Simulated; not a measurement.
As2Se3 in the tetradymite structure, relaxed with r2SCAN+rVV10 in a plane-wave code. Space group R-3m (No. 166), trigonal; a = 3.770 Å, c = 28.054 Å in the conventional setting, 23.03 Å³ an atom. Around As lie 6 Se at 2.62–2.79 Å; around Se lie 3 As at 2.62 Å; around Se lie 6 As at 2.79 Å.

The axes x, y and z are those of this cell:
```
CELL_PARAMETERS angstrom
1.88520 1.08842 9.35120
-1.88520 1.08842 9.35120
0.00000 -2.17685 9.35120
ATOMIC_POSITIONS crystal
As 0.39571 0.39571 0.39571
As 0.60429 0.60429 0.60429
Se 0.21907 0.21907 0.21907
Se 0.78093 0.78093 0.78093
Se 0.00000 0.00000 0.00000
```

Unstrained: PBE gives an indirect gap of 0.367 eV, from k = (0.477, 0.477, -0.367) to Γ; the least direct gap is 0.403 eV at Γ. r2SCAN gives a direct gap of 0.571 eV at Γ. HSE06 gives a direct gap of 0.795 eV at Γ. Meshes: PBE 8×8×8, r2SCAN 8×8×8, HSE06 4×4×4. Strains are changes of length per length. After each strain the atoms were relaxed again with r2SCAN+rVV10 within the symmetry that the strain leaves, so tilts or polar shifts that break it weren't tested; points keep the names that they have in the unstrained zone. No spin polarisation and no zero-point or thermal motion; the cell was built from a prototype and may be hypothetical.

Question: Apply isotropic -2.0 % on every length. How far does the gap move, against the unstrained cell?

Answer: PBE: the gap goes from 0.367 to 0.292 eV (-0.075 eV); it turns from indirect ((0.477, 0.477, -0.367) → Γ) to direct (Γ); least and direct gap lie within 0.04 eV, so its kind isn't settled. r2SCAN: the gap goes from 0.571 to 0.457 eV (-0.114 eV). HSE06: the gap goes from 0.795 to 0.654 eV (-0.141 eV).

Question: Estimate what isotropic +2.5 % on every length does to the gap.

Answer: PBE: the gap goes from 0.367 to 0.284 eV (-0.083 eV); the edges go from (0.477, 0.477, -0.367) → Γ to (0.461, 0.461, -0.362) → Γ. r2SCAN: the gap goes from 0.571 to 0.480 eV (-0.091 eV); it turns from direct (Γ) to indirect ((0.461, 0.461, -0.362) → Γ). HSE06: the gap goes from 0.795 to 0.729 eV (-0.066 eV); it turns from direct (Γ) to indirect ((0.461, 0.461, -0.362) → Γ).

Question: Apply uniaxial -2.0 % along z, other directions held. How far does the gap move, against the unstrained cell?

Answer: PBE: the gap goes from 0.367 to 0.267 eV (-0.100 eV); it turns from indirect ((0.477, 0.477, -0.367) → Γ) to direct (Γ); least and direct gap lie within 0.04 eV, so its kind isn't settled. r2SCAN: the gap goes from 0.571 to 0.435 eV (-0.136 eV). HSE06: the gap goes from 0.795 to 0.648 eV (-0.147 eV).

Spin-orbit coupling is left out.

Where an edge lies off the special points, it is a point of the mesh or the k point where a search put PBE's edge or least direct gap, reused for the other functionals, whose own edges may lie a little apart.

Coordinates of k points refer to the reciprocal vectors of the primitive cell of the runs.

The PAW potentials are those of the set soft_1; totals can't be set beside those of other sets.

Wall-clock times with 5 atoms in the input: PBE single point (4 runs), 15 to 17 s each; r2SCAN single point (4 runs), 26 to 39 s each; HSE06 single point (4 runs), 3.4 to 3.9 min each. They ran on 4 threads of Arm Neoverse N1. Launch command: `dft run input.yaml --threads 4 --pin off --max-ram 4608MiB --backend cpu --events-out ev --progress --plain --runs-dir out`. This isn't a like-for-like benchmark. The hosts were shared, so the times are rough. The program was a development build.
